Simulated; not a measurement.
# linear Ag chain: how converged is the conductance?

How cheap may the settings be?

Method: DFT PBE, plane waves, PAW; relaxation of a chain's period, in the first sound run; inputs show where later runs differ.

This is a report of a sequence of runs, with most program output left out.

**1. The starting structure**

The cell holds 1 atom: 1 Ag. Cell: a = 7.500 Å, b = 7.500 Å, c = 2.697 Å, α = 90.0°, β = 90.0°, γ = 90.0°. Vacuum lies along a and b. The structure's axis is c.

**2. The relaxed wire**

Band widths follow the bond lengths, so the chain is relaxed first. The atoms and the third cell vector are free; the box across stays fixed as vacuum. Moments are seeded so that a magnetic state can form if it lies lower. A Fermi-Dirac smearing is set since the result may be a metal. The pressure printed is a third of the stress's trace over the whole box, vacuum included; only the stress along the axis is relaxed.

Contents of input.yaml:

```yaml
crystal:
  lattice:
    - [7.5, 0.0, 0.0]
    - [0.0, 7.5, 0.0]
    - [0.0, 0.0, 2.697]
  atoms:
    - { symbol: Ag, position: [0.5, 0.5, 0.0], spin: 0.5 }
magnetization:
  spin_polarized: true
kpoints:
  mp_grid: { grid: [1, 1, 30] }
scf:
  occupations: { method: fermi_dirac, width: 0.05 }
hamiltonian:
  xc: pbe
relax:
  cell: { fix: [a, b, alpha, beta, gamma] }
  max_steps: 60
```

The run is started by

```console
$ dft run input.yaml --threads 4 --pin off --max-ram 8192MiB --backend cpu --events-out ev --progress --plain --runs-dir out
```

It took 4.6 s on 4 threads of Arm Neoverse V1, shared host; peak memory 0.4 GiB; 17 s of CPU time.

Step by step:

| step | energy less that of the first step (eV) | largest force component (eV/Å) | pressure (GPa) | volume (Å³) |
| --- | --- | --- | --- | --- |
| 1 | 0.0000 | 0.0000 | -0.24 | 151.71 |
| 2 | -0.0027 | 0.0000 | -0.17 | 150.51 |
| 3 | -0.0036 | 0.0000 | -0.09 | 149.24 |
| 4* | -0.0034 | 0.0000 | -0.08 | 149.24 |

Relaxation steps marked * repeat the geometry before them on a plane-wave basis chosen anew for their cell, so energy and pressure can jump there.

| cell as run | before | after | change |
| --- | --- | --- | --- |
| c (Å) | 2.697 | 2.653 | -1.6 % |

Final coordinates:

```cif
data_structure
_symmetry_space_group_name_H-M 'P 1'
_symmetry_Int_Tables_number 1
_cell_length_a 7.5000
_cell_length_b 7.5000
_cell_length_c 2.6531
_cell_angle_alpha 90.000
_cell_angle_beta 90.000
_cell_angle_gamma 90.000
_cell_volume 149.24
loop_
_atom_site_label
_atom_site_type_symbol
_atom_site_fract_x
_atom_site_fract_y
_atom_site_fract_z
_atom_site_occupancy
Ag1 Ag 0.50000 0.50000 0.00000 1
```

This step gave:

```
energy at zero smearing    : -7589.2177 eV
cell length along the wire : 2.653 Å
```

The cell's length comes to 2.653 Å with no moment.

**3. The open system, lattice sites 14, setting base run**

This step: DFT PBE, plane waves, PAW; transmission of a junction in a chain.

System of this step: linear Ag chain, one atom replaced by O. The cell holds 14 atoms: 13 Ag and 1 O. Cell: a = 7.500 Å, b = 7.500 Å, c = 35.721 Å, α = 90.0°, β = 90.0°, γ = 90.0°. Vacuum lies along a and b. The structure's axis is c.

The base run has 14 atoms, a box of 7.5 Å, 420 eV and a smearing of 0.05 eV. The cell is read as a scatterer between two semi-infinite leads, named by two sites one period apart, and the states in its potential are matched to the leads' at each energy.

Contents of input.yaml:

```yaml
crystal:
  lattice:
    - [7.5, 0.0, 0.0]
    - [0.0, 7.5, 0.0]
    - [0.0, 0.0, 35.7214273302]
  atoms:
    - { symbol: Ag, position: [0.5, 0.5, 0.0] }
    - { symbol: Ag, position: [0.5, 0.5, 0.074272003] }
    - { symbol: Ag, position: [0.5, 0.5, 0.148544006] }
    - { symbol: Ag, position: [0.5, 0.5, 0.222816009] }
    - { symbol: Ag, position: [0.5, 0.5, 0.297088011] }
    - { symbol: Ag, position: [0.5, 0.5, 0.371360014] }
    - { symbol: Ag, position: [0.5, 0.5, 0.445632017] }
    - { symbol: O, position: [0.5, 0.5, 0.5] }
    - { symbol: Ag, position: [0.5, 0.5, 0.554367983] }
    - { symbol: Ag, position: [0.5, 0.5, 0.628639986] }
    - { symbol: Ag, position: [0.5, 0.5, 0.702911989] }
    - { symbol: Ag, position: [0.5, 0.5, 0.777183991] }
    - { symbol: Ag, position: [0.5, 0.5, 0.851455994] }
    - { symbol: Ag, position: [0.5, 0.5, 0.925727997] }
kpoints:
  mp_grid: { grid: [1, 1, 4] }
scf:
  occupations: { method: fermi_dirac, width: 0.05 }
hamiltonian:
  xc: pbe
output:
  transmission:
    e_range: [-2, 2]
    de: 0.035
    kmesh: [1, 1]
    reduced_basis: true
    leads: [[13, 0]]
  write_potential: true
  write_density: true
  volumetric_format: npy
```

It took 50 s on 4 threads; peak memory 3.9 GiB; 3.2 min of CPU time.

This run has no spin polarisation although its electron count is odd.

This step gave:

- energy at zero smearing: -99223.9794 eV
- transmission at the energy nearest the Fermi level, one spin: 0.3072
- channels at the energy nearest the Fermi level, one spin: 1
- step of the lead's Hamiltonian: 47.9 meV
- conductance of the lead as this run defines it: 1.0000 G₀
- conductance of the junction: 0.3053 G₀

Transmission, one spin against energy, zero at the Fermi level:

| energy (eV) | transmission, one spin |
| --- | --- |
| -2.000 | 1.64 |
| -1.790 | 0.998 |
| -1.755 | 0.999 |
| -1.615 | 0 |
| -1.405 | 0 |
| -1.195 | 0 |
| -0.985 | 3.4e-4 |
| -0.810 | 0.00477 |
| -0.600 | 0.214 |
| -0.495 | 0.998 |
| -0.390 | 0.526 |
| -0.215 | 0.318 |
| -0.005 | 0.307 |
| 0.205 | 0.263 |
| 0.415 | 0.214 |
| 0.590 | 0.193 |
| 0.800 | 0.188 |
| 1.010 | 0.193 |
| 1.185 | 0.198 |
| 1.395 | 0.202 |
| 1.605 | 0.202 |
| 1.815 | 0.201 |

Table of open channels of the lead, one spin by energy, zero at the Fermi level:

| energy (eV) | open channels of the lead, one spin |
| --- | --- |
| -2.000 | 3 |
| -1.895 | 1 |
| -1.790 | 1 |
| -1.685 | 0 |
| -1.615 | 0 |
| -1.510 | 0 |
| -1.405 | 0 |
| -1.300 | 0 |
| -1.195 | 0 |
| -1.090 | 1 |
| -0.985 | 1 |
| -0.915 | 1 |
| -0.810 | 1 |
| -0.705 | 1 |
| -0.600 | 1 |
| -0.495 | 1 |
| -0.390 | 1 |
| -0.285 | 1 |
| -0.215 | 1 |
| -0.110 | 1 |
| -0.005 | 1 |
| 0.100 | 1 |
| 0.205 | 1 |
| 0.310 | 1 |
| 0.415 | 1 |
| 0.485 | 1 |
| 0.590 | 1 |
| 0.695 | 1 |
| 0.800 | 1 |
| 0.905 | 1 |
| 1.010 | 1 |
| 1.115 | 1 |
| 1.185 | 1 |
| 1.290 | 1 |
| 1.395 | 1 |
| 1.500 | 1 |
| 1.605 | 1 |
| 1.710 | 1 |
| 1.815 | 1 |
| 1.885 | 1 |

By hand: the program gives 4.2049 × 10^13 S/m² over the cell's cross-section of 56.25 Å² = 5.625 × 10^-19 m², so one cell conducts 2.365 × 10^-5 S. Divided by G0 = 2e²/h = 7.748 × 10^-5 S this is 0.305 G0, a resistance of 42.3 kΩ.

The conductance is 0.305 G₀, with 1 channel a spin open in the lead. The lead's Hamiltonian steps by 47.9 meV, which the program calls too much for a lead.

**4. Transmission between the leads, lattice sites 8, k-mesh 1×1×7**

System of this step: linear Ag chain, one atom replaced by O. The cell holds 8 atoms: 7 Ag and 1 O. Cell: a = 7.500 Å, b = 7.500 Å, c = 19.803 Å, α = 90.0°, β = 90.0°, γ = 90.0°. Vacuum lies along a and b. The structure's axis is c.

From the base run, the number of lead atoms is changed: the potential has to level off between the scatterer and its image for the ends to act as leads. Against the base run, the mesh along the wire has 7 points against 4.

Contents of input.yaml:

```yaml
crystal:
  lattice:
    - [7.5, 0.0, 0.0]
    - [0.0, 7.5, 0.0]
    - [0.0, 0.0, 19.8028156172]
  atoms:
    - { symbol: Ag, position: [0.5, 0.5, 0.0] }
    - { symbol: Ag, position: [0.5, 0.5, 0.133975996] }
    - { symbol: Ag, position: [0.5, 0.5, 0.267951993] }
    - { symbol: Ag, position: [0.5, 0.5, 0.401927989] }
    - { symbol: O, position: [0.5, 0.5, 0.5] }
    - { symbol: Ag, position: [0.5, 0.5, 0.598072011] }
    - { symbol: Ag, position: [0.5, 0.5, 0.732048007] }
    - { symbol: Ag, position: [0.5, 0.5, 0.866024004] }
kpoints:
  mp_grid: { grid: [1, 1, 7] }
scf:
  occupations: { method: fermi_dirac, width: 0.05 }
hamiltonian:
  xc: pbe
output:
  transmission:
    e_range: [-2, 2]
    de: 0.035
    kmesh: [1, 1]
    reduced_basis: true
    leads: [[7, 0]]
  write_potential: true
  write_density: true
  volumetric_format: npy
```

It took 31 s on 4 threads; peak memory 1.8 GiB; 1.9 min of CPU time.

The run finished; it serves as a test, and its numbers are not taken as the result.

**5. Transmission between the leads, lattice sites 10, k-mesh 1×1×5**

System of this step: linear Ag chain, one atom replaced by O. The cell holds 10 atoms: 9 Ag and 1 O. Its edges and angles: a = 7.500 Å, b = 7.500 Å, c = 25.109 Å, α = 90.0°, β = 90.0°, γ = 90.0°. Vacuum lies along a and b. The structure's axis is c.

From the base run, the number of lead atoms is changed: the potential has to level off between the scatterer and its image for the ends to act as leads. Against the base run, the mesh along the wire has 5 points against 4.

Contents of input.yaml:

```yaml
crystal:
  lattice:
    - [7.5, 0.0, 0.0]
    - [0.0, 7.5, 0.0]
    - [0.0, 0.0, 25.1090195215]
  atoms:
    - { symbol: Ag, position: [0.5, 0.5, 0.0] }
    - { symbol: Ag, position: [0.5, 0.5, 0.105663304] }
    - { symbol: Ag, position: [0.5, 0.5, 0.211326607] }
    - { symbol: Ag, position: [0.5, 0.5, 0.316989911] }
    - { symbol: Ag, position: [0.5, 0.5, 0.422653214] }
    - { symbol: O, position: [0.5, 0.5, 0.5] }
    - { symbol: Ag, position: [0.5, 0.5, 0.577346786] }
    - { symbol: Ag, position: [0.5, 0.5, 0.683010089] }
    - { symbol: Ag, position: [0.5, 0.5, 0.788673393] }
    - { symbol: Ag, position: [0.5, 0.5, 0.894336696] }
kpoints:
  mp_grid: { grid: [1, 1, 5] }
scf:
  occupations: { method: fermi_dirac, width: 0.05 }
hamiltonian:
  xc: pbe
output:
  transmission:
    e_range: [-2, 2]
    de: 0.035
    kmesh: [1, 1]
    reduced_basis: true
    leads: [[9, 0]]
  write_potential: true
  write_density: true
  volumetric_format: npy
```

Elapsed: 32 s, on 4 threads; peak memory 2.2 GiB.

Side by side:

| quantity | unsound run | this run | difference |
| --- | --- | --- | --- |
| transmission at the energy nearest the Fermi level, one spin | 0.28206 | 0.29203 | -0.00997 |
| step of the lead's Hamiltonian (meV) | 113.4 | 81.6 | 31.8 |
| conductance of the junction (G₀) | 0.28171 | 0.29125 | -0.00954 |

The two runs differ clearly in the step of the lead's Hamiltonian: 113 meV against 81.6 meV.

The conductance is 0.291 G₀, with 1 channel a spin open in the lead. The conductance lies -4.6 % from that of the first transmission run. The lead's Hamiltonian steps by 81.6 meV, which the program calls too much for a lead. The largest term of the program's error estimate is 7 %.

**6. Transmission between the leads, lattice sites 22, k-mesh 1×1×3**

System of this step: linear Ag chain, one atom replaced by O. The cell holds 22 atoms: 21 Ag and 1 O. Its edges and angles: a = 7.500 Å, b = 7.500 Å, c = 56.946 Å, α = 90.0°, β = 90.0°, γ = 90.0°. Vacuum lies along a and b. The structure's axis is c.

From the base run, the number of lead atoms is changed: the potential has to level off between the scatterer and its image for the ends to act as leads. Against the base run, the mesh along the wire has 3 points against 4.

Contents of input.yaml:

```yaml
crystal:
  lattice:
    - [7.5, 0.0, 0.0]
    - [0.0, 7.5, 0.0]
    - [0.0, 0.0, 56.9462429474]
  atoms:
    - { symbol: Ag, position: [0.5, 0.5, 0.0] }
    - { symbol: Ag, position: [0.5, 0.5, 0.046589587] }
    - { symbol: Ag, position: [0.5, 0.5, 0.093179174] }
    - { symbol: Ag, position: [0.5, 0.5, 0.139768762] }
    - { symbol: Ag, position: [0.5, 0.5, 0.186358349] }
    - { symbol: Ag, position: [0.5, 0.5, 0.232947936] }
    - { symbol: Ag, position: [0.5, 0.5, 0.279537523] }
    - { symbol: Ag, position: [0.5, 0.5, 0.32612711] }
    - { symbol: Ag, position: [0.5, 0.5, 0.372716698] }
    - { symbol: Ag, position: [0.5, 0.5, 0.419306285] }
    - { symbol: Ag, position: [0.5, 0.5, 0.465895872] }
    - { symbol: O, position: [0.5, 0.5, 0.5] }
    - { symbol: Ag, position: [0.5, 0.5, 0.534104128] }
    - { symbol: Ag, position: [0.5, 0.5, 0.580693715] }
    - { symbol: Ag, position: [0.5, 0.5, 0.627283302] }
    - { symbol: Ag, position: [0.5, 0.5, 0.67387289] }
    - { symbol: Ag, position: [0.5, 0.5, 0.720462477] }
    - { symbol: Ag, position: [0.5, 0.5, 0.767052064] }
    - { symbol: Ag, position: [0.5, 0.5, 0.813641651] }
    - { symbol: Ag, position: [0.5, 0.5, 0.860231238] }
    - { symbol: Ag, position: [0.5, 0.5, 0.906820826] }
    - { symbol: Ag, position: [0.5, 0.5, 0.953410413] }
kpoints:
  mp_grid: { grid: [1, 1, 3] }
scf:
  occupations: { method: fermi_dirac, width: 0.05 }
hamiltonian:
  xc: pbe
output:
  transmission:
    e_range: [-2, 2]
    de: 0.035
    kmesh: [1, 1]
    reduced_basis: true
    leads: [[21, 0]]
  write_potential: true
  write_density: true
  volumetric_format: npy
```

It took 96 s on 4 threads; peak memory 6.3 GiB.

The conductance is 0.316 G₀, with 1 channel a spin open in the lead. The conductance lies +3.6 % from that of the first transmission run. The lead's Hamiltonian steps by 20.5 meV, which the program lets pass, though it counts in the error estimate.

**7. Transmission, box width 5 Å**

System of this step: linear Ag chain, one atom replaced by O. The cell holds 14 atoms: 13 Ag and 1 O. Its edges and angles: a = 5.000 Å, b = 5.000 Å, c = 35.721 Å, α = 90.0°, β = 90.0°, γ = 90.0°. The structure's axis is c.

From the base run, the box is changed in width: a narrow box couples the chain to its images, a wide one costs plane waves.

Contents of input.yaml:

```yaml
crystal:
  lattice:
    - [5.0, 0.0, 0.0]
    - [0.0, 5.0, 0.0]
    - [0.0, 0.0, 35.7214273302]
  atoms:
    - { symbol: Ag, position: [0.5, 0.5, 0.0] }
    - { symbol: Ag, position: [0.5, 0.5, 0.074272003] }
    - { symbol: Ag, position: [0.5, 0.5, 0.148544006] }
    - { symbol: Ag, position: [0.5, 0.5, 0.222816009] }
    - { symbol: Ag, position: [0.5, 0.5, 0.297088011] }
    - { symbol: Ag, position: [0.5, 0.5, 0.371360014] }
    - { symbol: Ag, position: [0.5, 0.5, 0.445632017] }
    - { symbol: O, position: [0.5, 0.5, 0.5] }
    - { symbol: Ag, position: [0.5, 0.5, 0.554367983] }
    - { symbol: Ag, position: [0.5, 0.5, 0.628639986] }
    - { symbol: Ag, position: [0.5, 0.5, 0.702911989] }
    - { symbol: Ag, position: [0.5, 0.5, 0.777183991] }
    - { symbol: Ag, position: [0.5, 0.5, 0.851455994] }
    - { symbol: Ag, position: [0.5, 0.5, 0.925727997] }
kpoints:
  mp_grid: { grid: [1, 1, 4] }
scf:
  occupations: { method: fermi_dirac, width: 0.05 }
hamiltonian:
  xc: pbe
output:
  transmission:
    e_range: [-2, 2]
    de: 0.035
    kmesh: [1, 1]
    reduced_basis: true
    leads: [[13, 0]]
  write_potential: true
  write_density: true
  volumetric_format: npy
```

Elapsed: 26 s, on 4 threads; peak memory 1.7 GiB; 97 s of CPU time.

The run finished; it serves as a test, and its numbers are not taken as the result.

The two runs compared:

| quantity | this run | sound run | difference |
| --- | --- | --- | --- |
| energy at zero smearing (eV) | -99230.18 | -99223.98 | -6.20 |
| transmission at the energy nearest the Fermi level, one spin | 0.47813 | 0.30715 | 0.171 |
| step of the lead's Hamiltonian (meV) | 61.6 | 47.9 | 13.7 |
| conductance of the lead as this run defines it (G₀) | 0.99999 | 0.99997 | 1.6e-5 |
| conductance of the junction (G₀) | 0.47408 | 0.30527 | 0.169 |

The two runs differ clearly in the transmission at the energy nearest the Fermi level, one spin: 0.478 against 0.307.

**8. Transmission, box width 6 Å**

The cell differs from the one that the last finished run ended in (a 5.000 → 6.000 Å, b 5.000 → 6.000 Å).

input.yaml, as its differences from that of step 7:

```diff
@@ -2,4 +2,4 @@
   lattice:
-    - [5.0, 0.0, 0.0]
-    - [0.0, 5.0, 0.0]
+    - [6.0, 0.0, 0.0]
+    - [0.0, 6.0, 0.0]
     - [0.0, 0.0, 35.7214273302]
```

Elapsed: 32 s, on 4 threads; peak memory 2.6 GiB.

The transmission, one spin by energy, zero at the Fermi level:

energy (eV), transmission, one spin and a bar:
```
   -2.000       1.90 ##############################
   -1.790       1.00 ################
   -1.615       0.00 
   -1.405       0.00 
   -1.195       0.00 
   -0.985       0.00 
   -0.810       0.01 
   -0.600       0.35 #####
   -0.495       0.99 ################
   -0.390       0.56 #########
   -0.215       0.37 ######
   -0.005       0.35 ######
    0.205       0.29 #####
    0.415       0.24 ####
    0.590       0.21 ###
    0.800       0.21 ###
    1.010       0.21 ###
    1.185       0.22 ###
    1.395       0.22 ###
    1.605       0.22 ###
    1.815       0.22 ###
```

The conductance is 0.351 G₀, with 1 channel a spin open in the lead. The conductance lies +14.9 % from that of the first transmission run. The cell's energy moves by -1.71 eV against the base run, a measure of how much the chain feels its images. The lead's Hamiltonian steps by 53.2 meV, which the program calls too much for a lead.

**9. Transmission, box width 10 Å**

The cell differs from that of the last finished run only in the vacuum's length (a 6.000 → 10.000 Å, b 6.000 → 10.000 Å).

input.yaml, as its differences from that of step 8:

```diff
@@ -2,4 +2,4 @@
   lattice:
-    - [6.0, 0.0, 0.0]
-    - [0.0, 6.0, 0.0]
+    - [10.0, 0.0, 0.0]
+    - [0.0, 10.0, 0.0]
     - [0.0, 0.0, 35.7214273302]
```

Wall time 2.7 min (4 threads); peak memory 6.6 GiB; 6.2 min of CPU time.

The transmission, one spin by energy, zero at the Fermi level:

energy (eV), transmission, one spin and a bar:
```
   -2.000       1.66 ##############################
   -1.790       1.00 ##################
   -1.615       0.00 
   -1.405       0.00 
   -1.195       0.00 
   -0.985       0.00 
   -0.810       0.01 
   -0.600       0.24 ####
   -0.495       1.00 ##################
   -0.390       0.51 #########
   -0.215       0.31 ######
   -0.005       0.30 ######
    0.205       0.26 #####
    0.415       0.21 ####
    0.590       0.19 ###
    0.800       0.19 ###
    1.010       0.19 ###
    1.185       0.20 ####
    1.395       0.20 ####
    1.605       0.20 ####
    1.815       0.20 ####
```

The conductance is 0.303 G₀, with 1 channel a spin open in the lead. The conductance lies -0.9 % from that of the first transmission run. The cell's energy moves by +0.31 eV against the base run, a measure of how much the chain feels its images. The lead's Hamiltonian steps by 46.2 meV, which the program calls too much for a lead.

**10. Transmission, 14 atoms, cutoff 250 eV**

From the base run, the cutoff is changed: it sets the number of plane waves, and with it time and memory. Against the base run, the cutoff is 250 eV against 420.

input.yaml, as its differences from that of step 9:

```diff
@@ -2,4 +2,4 @@
   lattice:
-    - [10.0, 0.0, 0.0]
-    - [0.0, 10.0, 0.0]
+    - [7.5, 0.0, 0.0]
+    - [0.0, 7.5, 0.0]
     - [0.0, 0.0, 35.7214273302]
@@ -36 +36,3 @@
   volumetric_format: npy
+basis:
+  ecutwfc: "250 eV"
```

The job ended after 30 s (4 threads; peak memory 1.9 GiB).

The run finished; it serves as a test, and its numbers are not taken as the result.

The two runs compared:

| quantity | this run | sound run | difference |
| --- | --- | --- | --- |
| energy at zero smearing (eV) | -99205.56 | -99223.98 | 18.4 |
| transmission at the energy nearest the Fermi level, one spin | 0.19880 | 0.30715 | -0.108 |
| step of the lead's Hamiltonian (meV) | 46.6 | 47.9 | -1.30 |
| conductance of the junction (G₀) | 0.19758 | 0.30527 | -0.108 |

One result that differs is the conductance of the junction, 0.198 G₀ against 0.305 G₀.

**11. Transmission between the leads, 14 atoms, cutoff 330 eV**

From the base run, the cutoff is changed: it sets the number of plane waves, and with it time and memory. Against the base run, the cutoff is 330 eV against 420.

input.yaml, as its differences from that of step 10:

```diff
@@ -37,2 +37,2 @@
 basis:
-  ecutwfc: "250 eV"
+  ecutwfc: "330 eV"
```

It took 38 s on 4 threads; peak memory 2.7 GiB; 2.4 min of CPU time.

The conductance is 0.294 G₀, with 1 channel a spin open in the lead. The conductance lies -3.7 % from that of the first transmission run. The lead's Hamiltonian steps by 48.1 meV, which the program calls too much for a lead.

For the conductance of the junction, step 3 gave 0.305 G₀; this run, with cutoff 330 eV, gives 0.294 G₀ (-4 %).

(Continued in part 2 of 2.)

[Logs are printed without paths, hosts, clocks, repeated set-up lines and the standing remarks that a program may print on its own settings, such as how far it seeks lower states.]

[Hosts, paths, dates, database ids (printed as entryN), source tags and the programs' standing remarks are cut or masked in the printed files.]
